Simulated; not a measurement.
Pa2Te in the antifluorite structure

The computed numbers are results of LDA, scalar-relativistic (collinear spin) in a plane-wave PAW code at 420 eV, 8×8×8 k-mesh, Gaussian smearing of 0.05 eV. The datasets are the program's generated set soft_2.

```
CELL_PARAMETERS angstrom
0.00000 3.48649 3.48649
3.48649 0.00000 3.48649
3.48649 3.48649 0.00000
ATOMIC_POSITIONS crystal
Pa 0.25000 0.25000 0.25000
Pa 0.75000 0.75000 0.75000
Te 0.00000 0.00000 0.00000
```

This is a trial structure made by placing the elements on a prototype's sites, so it needn't be the stable form.

Magnetic state: non-magnetic, site spin moments none.

The cell has space group Fm-3m (read at 0.01 Å). In it the stress is 0.04, 0.04, 0.04, 0.00, 0.00, 0.00 GPa and the largest force component 0.000 eV/Å. Each change below starts from this cell, without further relaxation. Stress is in GPa, positive in compression, in the order xx, yy, zz, yz, xz, xy; energies are counted from the cell above and are free energies with the smearing's entropy, which match forces and stress in a metal.

What happens when atom 2 (Pa) is moved by 0.05 Å along y?

The energy changes by 9.6 meV per cell, and the force on it along the shift is -0.385 eV/Å (−F/u = 7.69 eV/Å²). Stress: 0.11, 0.08, 0.11, 0.00, 0.78, 0.00.
```tsv
atom	Fx (eV/Å)	Fy	Fz
Pa1	0.000	0.133	0.000
Pa2	0.000	-0.385	0.000
Te3	0.000	0.252	0.000
```
In a harmonic crystal the energy would rise by −½F·u = ½ × 7.69 × 0.05² eV = 9.6 meV, which matches.

What stress follows from an engineering strain of -2 % in yy, atoms carried along?

2.09, 2.08, 2.09, 0.00, 0.00, 0.00 GPa; the energy changes by 10.9 meV per cell.
The change of the stress over the strain gives a clamped-atom stiffness of about 102 GPa for this component, a secant value that lies under the elastic constant in tension and over it in compression, by several per cent for each per cent of strain.
In a harmonic crystal the energy would rise by V(½Cε² − σ₀ε), with σ₀ the stress of the unstrained cell, = 11.2 meV, which matches.

For elements this heavy, spin–orbit coupling would shift levels and gaps; it isn't included here. The starting moments died out; a magnetic state reached from other starts isn't excluded.

Time and hardware: 3 timed runs behind this (inputs of 3 atoms) took 16 to 33 s of wall time each, on 4 threads (processor not recorded). The program was a development build.
